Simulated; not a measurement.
# Trial structures of Be3CdSe4: starts and ends

These are results of DFT PBE, scalar-relativistic, plane waves, PAW, not measurements. All cells share a 420 eV cutoff and Γ-centred k meshes spaced about 0.3 Å⁻¹ or finer (0.25 for metals, 2π included). No spin polarisation in the final relaxations.

Each guess was relaxed in cell and atoms at zero pressure, within the symmetry of its start. These are static total energies at zero pressure. Coordination counts Se atoms around Be and Cd (those within 1.25 times the shortest such distance or 1.15 times the sum of covalent radii).

```json
{"guess": "1", "made from": "a cell proposed by chemical analogy", "start group": "I-42m", "V start (Å³/atom)": "18.9", "end group": "I-42m", "V end (Å³/atom)": "20.0", "coordination at the end": "Be 4, Cd 4", "gap on mesh (eV)": "2.61", "E over the lowest end (meV/atom)": "13"}
{"guess": "2", "made from": "VFe3Si4 type", "start group": "R3", "V start (Å³/atom)": "17.0", "end group": "P-43m", "V end (Å³/atom)": "20.2", "coordination at the end": "Be 4, Cd 4", "gap on mesh (eV)": "2.61", "E over the lowest end (meV/atom)": "46"}
{"guess": "3", "made from": "a cell proposed by chemical analogy", "start group": "Pmn2_1", "V start (Å³/atom)": "18.9", "end group": "Pmn2_1", "V end (Å³/atom)": "19.9", "coordination at the end": "Be 4, Cd 4", "gap on mesh (eV)": "2.50", "E over the lowest end (meV/atom)": "0"}
{"guess": "4", "made from": "a cell proposed by chemical analogy", "start group": "P-4m2", "V start (Å³/atom)": "18.9", "end group": "?", "V end (Å³/atom)": "?", "coordination at the end": "?", "gap on mesh (eV)": "?", "E over the lowest end (meV/atom)": "?"}
```

Guess 4 as it starts:

```
Be Cd Se
1.0
     3.77000    0.00000    0.00000
     0.00000    3.77000    0.00000
     0.00000    0.00000   10.66000
Be Cd Se
3 1 4
Direct
  0.50000 0.50000 0.26000
  0.50000 0.50000 0.74000
  0.00000 0.00000 0.50000
  0.00000 0.00000 0.00000
  0.50000 0.00000 0.38000
  0.00000 0.50000 0.62000
  0.50000 0.00000 0.86000
  0.00000 0.50000 0.14000
```

Q: Fill in the missing row: what does this guess relax into, and where does it rank?

A: It ends in Be and Cd ordered on zinc blende sites, space group P-4m2 (No. 115), with a = 3.785 Å, c = 11.166 Å, 20.0 Å³/atom and a gap of 2.17 eV; its coordination is Be 4, Cd 4. It lies 13 meV/atom over the lowest end, above guess 3 and within the noise of guess 1. Counting Se atoms around Be and Cd, this end and the lowest (guess 3) both have Be 4, Cd 4.

```xyz
8
Lattice="3.7854 0.0000 0.0000 0.0000 3.7854 0.0000 0.0000 0.0000 11.1659" Properties=species:S:1:pos:R:3 pbc="T T T"
Be    1.8927    1.8927    3.0553
Be    1.8927    1.8927    8.1106
Be    0.0000    0.0000    5.5830
Cd    0.0000    0.0000    0.0000
Se    1.8927    0.0000    4.3228
Se    0.0000    1.8927    6.8432
Se    1.8927    0.0000    9.3377
Se    0.0000    1.8927    1.8282
```

The zero of energy is the elements' standard structures at the same level; no fitted shifts are applied.

Q: Is the lowest end bound against the elements?

A: Yes: its formation energy is −0.711 eV/atom. It lies below the elements, which doesn't yet make it stable against other compounds or structures.

Kohn–Sham gaps at this level usually fall short of measured ones. The reference form of Se is held partly by dispersion forces, which this level lacks. With atoms moved at random, Pmn2_1, P-4m2 and I-42m came back. Without a clear test, and held by symmetry: P-43m. A lower structure may well exist outside this small set. Some types were kept out of the candidates beforehand, so the set may lack a known form.

Run times: 8 of the runs behind this (PBE cell relaxation; inputs of 8 to 16 atoms) took 11 s to 4.7 min of wall time each (median 49 s), on one thread of Intel Xeon 6975P-C (Granite Rapids). Launch command: `dft run input.yaml --threads 1 --pin off --max-ram 2560MiB --backend cpu --events-out ev --progress --plain --runs-dir out`. The hosts were shared, and the program was a development build.
